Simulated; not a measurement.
**5 guesses for Li₂Y₂Sn and where they end**

Level of theory: DFT PBE, scalar-relativistic, plane waves, PAW. All cells share a 420 eV cutoff and Γ-centred k meshes spaced about 0.3 Å⁻¹ or finer (0.25 for metals, 2π included). No spin polarisation in the final relaxations.

Each guess was relaxed in cell and atoms at zero pressure, within the symmetry of its start. These are static total energies at zero pressure. Coordination counts all near atoms (those within 1.25 times the shortest distance at each site; a plus sign parts nearer from farther groups; a slash parts the counts of unlike sites).

```tsv
guess	made from	start group	V start (Å³/atom)	end group	V end (Å³/atom)	coordination at the end	gap on mesh (eV)	E over the lowest end (meV/atom)
1	Mg2ZnSb2 type	P3m1	22.3	P3m1	25.3	Li 11, Y 8/3+6, Sn 11	0	100
2	Tb2CdCu2 type	P4/mbm	20.1	P4/mbm	23.4	Li 5, Y 15, Sn 4	0	0
3	random cell	P3m1	19.1	P-6m2	27.5	Li 6+2/3+6, Y 9+1, Sn 3+6	0	167
4	Y2InNi2 type	Cmmm	21.4	?	?	?	?	?
5	random cell	Cmmm	20.7	P4/mmm	25.3	Li 4, Y 12+1, Sn 8+4	0	140
```

Guess 4 as it starts:

Space group Cmmm (No. 65). a = 3.922 Å, b = 14.412 Å, c = 3.784 Å, α = 90.00°, β = 90.00°, γ = 90.00°
```
atom  site  symmetry       x       y       z
  Li    4i       m2m  0.0000  0.2000  0.0000
   Y    4j       m2m  0.5000  0.1369  0.5000
  Sn    2a       mmm  0.0000  0.0000  0.0000
```

Task: Predict the end of this guess and its energy over the lowest end.

Result: It ends in space group Cmmm (No. 65), with a = 4.528 Å, b = 15.296 Å, c = 3.517 Å, 24.4 Å³/atom and no gap. It lies 55 meV/atom over the lowest end, above guess 2 and below guess 1. Counting all near atoms, this end has Li 2+7, Y 13, Sn 12 and the lowest (guess 2) has Li 5, Y 15, Sn 4.

```cif
data_structure
_symmetry_space_group_name_H-M 'Cmmm'
_symmetry_Int_Tables_number 65
_cell_length_a 4.5277
_cell_length_b 15.2964
_cell_length_c 3.5170
_cell_angle_alpha 90.000
_cell_angle_beta 90.000
_cell_angle_gamma 90.000
_cell_volume 243.58
loop_
_atom_site_label
_atom_site_type_symbol
_atom_site_symmetry_multiplicity
_atom_site_Wyckoff_symbol
_atom_site_fract_x
_atom_site_fract_y
_atom_site_fract_z
_atom_site_occupancy
Li1 Li 4 i 0.00000 0.20190 0.00000 1
Y1 Y 4 j 0.50000 0.11024 0.50000 1
Sn1 Sn 2 a 0.00000 0.00000 0.00000 1
```

Energies over the elements count from the elements' standard structures at the same level, with no fitted energy shifts. The references include grey tin.

Task: Is the lowest end bound against the elements?

Result: Yes: its formation energy is −0.28 eV/atom. It lies below the elements, which doesn't yet make it stable against other compounds or structures.

With atoms moved at random, P4/mbm and Cmmm came back. Without a clear test, and held by symmetry: P3m1, P4/mmm and P-6m2. A lower structure may well exist outside this small set. Some candidate types were left out of the draw beforehand, so a known form may be missing.

Run times: 10 of the runs behind this (inputs of 5 to 10 atoms; 1 unconverged or failed) lasted 18 to 86 s of wall time each (median 31 s), on one thread of Intel Xeon 6975P-C (Granite Rapids). Launch command: `dft run input.yaml --threads 1 --pin off --max-ram 2560MiB --backend cpu --events-out ev --progress --plain --runs-dir out`. The hosts were shared, so the times are rough. The program was a development build.
